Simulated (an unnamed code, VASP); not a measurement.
# Ti (free-standing triangular Ti monolayer, spacing 2.904 A) in two plane-wave programs, part 2 of 2

Wanted: the spread between two codes on one cell, functional and k mesh. The cell is taken from a series of runs on this material, whose earlier steps may have relaxed, scaled, displaced or heated it; both programs get it as it stands.

VASP 6.6.1 and the unnamed code.

So far: The structure; the unnamed code: single point, PBE, pair 1; VASP: single point, PBE, pair 1; Differences; the unnamed code: single point, PBE, pair 2.

### Step 6. VASP: single point, PBE, pair 2

Level of this step: PBE, spin-polarised from a ferromagnetic start; plane waves and PAW (Ti_sv) (VASP).

The same cell, functional, mesh and smearing now go to VASP, with its own data sets.

INCAR reads:

```
SYSTEM = Ti
PREC = Accurate
ENCUT = 400
EDIFF = 1E-06
NELM = 200
ISMEAR = -1
SIGMA = 0.1
LREAL = .FALSE.
ALGO = Normal
GGA = PE
NBANDS = 13
ISPIN = 2
MAGMOM = 1.35
LASPH = .TRUE.
LMAXMIX = 4
LORBIT = 11
LWAVE = .FALSE.
LCHARG = .FALSE.
ISIF = 2
NUPDOWN = 2.076
GGA_COMPAT = .FALSE.
```

POSCAR reads:

```
Ti
1.0
    2.9040000000      0.0000000000      0.0000000000
   -1.4520000000      2.5149380000      0.0000000000
    0.0000000000      0.0000000000     14.0000000000
Ti
1
Direct
    0.0000000000      0.0000000000      0.5000000000
```

KPOINTS reads:

```
Automatic mesh
0
Gamma
21 21 1
0 0 0
```

PAW data sets: Ti_sv (PBE family, release 64).

Run with:

```sh
$ mpirun -np 1 vasp_std
```

Numbers of over 12 decimals in the logs are rounded to 6 here.

The program printed:

```text
[... set-up lines as in an earlier step ...]
 entering main loop
       N       E                     dE             d eps       ncg     rms          rms(c)
DAV:   1     0.593776732196E+02    0.59378E+02   -0.59206E+03  3096   0.605E+02
DAV:   2     0.217119701992E+01   -0.57206E+02   -0.54470E+02  3088   0.186E+02
DAV:   3    -0.593285803558E+01   -0.81041E+01   -0.79492E+01  4210   0.546E+01
DAV:   4    -0.631445935147E+01   -0.38160E+00   -0.38094E+00  3095   0.112E+01
[...]
DAV:  22    -0.585712381813E+01   -0.51485E-05   -0.74340E-08  2324   0.106E-03    0.248E-04
DAV:  23    -0.585713198189E+01   -0.81638E-05   -0.16103E-07  2526   0.130E-03    0.100E-04
DAV:  24    -0.585713263407E+01   -0.65218E-06   -0.18116E-08  2161   0.576E-04
   1 F= -.58571326E+01 E0= -.58234625E+01  d E =-.673403E-01  mag=     2.0760
```

Parts of OUTCAR (step 6):

```text
  Total       -1.0593292     -1.0593294     -0.0900887      0.0000000      0.0000000      0.0000000
  in kB      -16.5992935    -16.5992965     -1.4116568      0.0000000      0.0000000      0.0000000
  external PRESSURE =     -11.5367489 kB  Pullay stress =       0.0000000 kB

  FREE ENERGIE OF THE ION-ELECTRON SYSTEM (eV)
  ---------------------------------------------------
  free  energy   TOTEN  =        -5.8571326341 eV

  energy  without entropy=       -5.7897923346  energy(sigma->0) =       -5.82346248

 magnetization (x)
# of ion       s       p       d       tot
------------------------------------------
    1        0.018   0.069   1.184   1.272

[... 3 parts as in an earlier step ...]

[... 1 further part left out ...]
[key lines of the parts left out:]
E-fermi :  -1.7778
```

### Step 7. Side by side

The two programs side by side:

```tsv
quantity	unnamed code	VASP	difference
total moment, fixed by the input (μB)	2.08	2.08	0.00
moment on Ti1 (μB)	1.35	1.27	+0.07
```

Where the cell holds vacuum, a pressure given here is an average over it and none of the material.

### Step 8. The unnamed code: single point, PBE, pair 3

With cell and atoms fixed, the geometry can't cause a difference; cores, projectors, grids and the points listed under the comparison can.

The cell is taken from a series of runs on this material, whose earlier steps may have relaxed, scaled, displaced or heated it; both programs get it as it stands.

input.yaml reads:

```yaml
crystal:
  lattice:
    - [2.904, 0.0, 0.0]
    - [-1.452, 2.514938, 0.0]
    - [0.0, 0.0, 14.0]
  atoms:
    - { symbol: Ti, position: [0.0, 0.0, 0.5], spin: 2.336 }
magnetization:
  spin_polarized: true
  initial_magnetization: 2.336
  spin_locking: { lock_magnetization: hard }
kpoints:
  mp_grid: { grid: [21, 21, 1] }
hamiltonian:
  xc: pbe
scf:
  occupations: { method: fermi_dirac, width: 0.1 }
  max_iter: 120
  convergence: { dr2_threshold: 1.0e-08 }
basis:
  ecutwfc: 420.0
```

Run with:

```sh
$ dft run input.yaml --threads 1 --pin off --max-ram 3072MiB --backend cpu --events-out ev --progress --plain --runs-dir out
```

The program printed:

```text
[...]
Crystal: 1 atoms, lattice volume = 102.247 Å³
Basis set: ecut = 420 eV, 2015 PW (Γ)
Bands: 12, of which v1, the nominal top of the filled ones, is band 6 counted from 1 (5 counted from 0)
Symmetry: 24 space group operations
[...]
k-points: 48 of 441
[...]
Starting moments: Σ|m| = 2.336 μB on 1 of 1 site
[...]
Magnetization: 2.3360 μB (7.1680 up, 4.8320 down)
Absolute magnetization: 2.3361 μB (∫|ρ↑−ρ↓|, with the PAW one-centre terms)
[...]
Per-site moments (μB) at R_I (Å): [(1.533562, 1.197900)]
Free energy (F): -2497.668852 eV
[...]
Internal energy: -2497.615811 eV  (E = F + TS)
E sigma→0 (E₀):  -2497.642331 eV
Entropy (-TS):   -0.053041 eV (-53.041 meV/atom)
Fermi energy:    -0.954777 (↑ -0.804307, ↓ -1.105246) eV
[...]
[key lines of the parts left out:]
SCF converged after 9 iterations
```

The job ended after 6.6 s (1 thread of Arm Neoverse V1, shared host; peak memory 0.39 GiB).

### Step 9. VASP: single point, PBE, pair 3

The same cell, functional, mesh and smearing now go to VASP, with its own data sets.

Edit INCAR of step 6 so:

```diff
@@ -12,3 +12,3 @@
 ISPIN = 2
-MAGMOM = 1.35
+MAGMOM = 1.53
 LASPH = .TRUE.
@@ -19,3 +19,3 @@
 ISIF = 2
-NUPDOWN = 2.076
+NUPDOWN = 2.336
 GGA_COMPAT = .FALSE.
```

POSCAR is that of step 6.

KPOINTS is that of step 6.

Run with:

```sh
$ mpirun -np 1 vasp_std
```

The program printed:

```text
[... set-up lines as in an earlier step ...]
 entering main loop
       N       E                     dE             d eps       ncg     rms          rms(c)
DAV:   1     0.598367801767E+02    0.59837E+02   -0.59196E+03  3096   0.605E+02
DAV:   2     0.229972606258E+01   -0.57537E+02   -0.54662E+02  3088   0.186E+02
DAV:   3    -0.580261586770E+01   -0.81023E+01   -0.79400E+01  4200   0.547E+01
DAV:   4    -0.618203227927E+01   -0.37942E+00   -0.37888E+00  3110   0.111E+01
[...]
DAV:  23    -0.583595968511E+01   -0.31054E-05   -0.27089E-08  2196   0.747E-04    0.224E-04
DAV:  24    -0.583596200698E+01   -0.23219E-05   -0.35068E-08  2262   0.577E-04    0.124E-04
DAV:  25    -0.583596226186E+01   -0.25488E-06   -0.74201E-09  2103   0.435E-04
   1 F= -.58359623E+01 E0= -.58091960E+01  d E =-.535325E-01  mag=     2.3360
```

Parts of OUTCAR (step 9):

```text
  Total       -0.8179698     -0.8179700     -0.0902420      0.0000000     -0.0000000      0.0000000
  in kB      -12.8172818    -12.8172841     -1.4140587      0.0000000     -0.0000000      0.0000000
  external PRESSURE =      -9.0162082 kB  Pullay stress =       0.0000000 kB

  FREE ENERGIE OF THE ION-ELECTRON SYSTEM (eV)
  ---------------------------------------------------
  free  energy   TOTEN  =        -5.8359622619 eV

  energy  without entropy=       -5.7824297918  energy(sigma->0) =       -5.80919603

 magnetization (x)
# of ion       s       p       d       tot
------------------------------------------
    1        0.022   0.079   1.345   1.447

[... 3 parts as in an earlier step ...]

[... 1 further part left out ...]
[key lines of the parts left out:]
E-fermi :  -1.9571
```

### Step 10. Differences

The two programs side by side:

```tsv
quantity	unnamed code	VASP	difference
total moment, fixed by the input (μB)	2.34	2.34	0.00
moment on Ti1 (μB)	1.53	1.45	+0.09
```

Where the cell holds vacuum, a pressure given here is an average over it and none of the material.

### Step 11. Outcome

```json
{
 "difference in moment on Ti1 (single point, PBE, pair 1)": "0.066 μB",
 "difference in moment on Ti1 (single point, PBE, pair 2)": "0.075 μB",
 "difference in moment on Ti1 (single point, PBE, pair 3)": "0.087 μB"
}
```

**Reading.** The difference in moment on Ti1 is 0.066 μB (single point, PBE, pair 1). Pairs 1 and 2 hold one cell, so they aren't independent. 1 further pair of this series is not shown here. How closely two codes agree says nothing of how well the functional describes the real material.

[Lines on the potential files, build, host, timing and source positions are cut from VASP's logs without a mark.]

[Logs are printed without paths, hosts, clocks, repeated set-up lines and the standing remarks that a program may print on its own settings, such as how far it seeks lower states.]

[Hosts, paths, dates, database ids (printed as entryN), source tags and the programs' standing remarks are cut or masked in the printed files.]

[VASP runs that did not converge can be left out without a line of their own.]
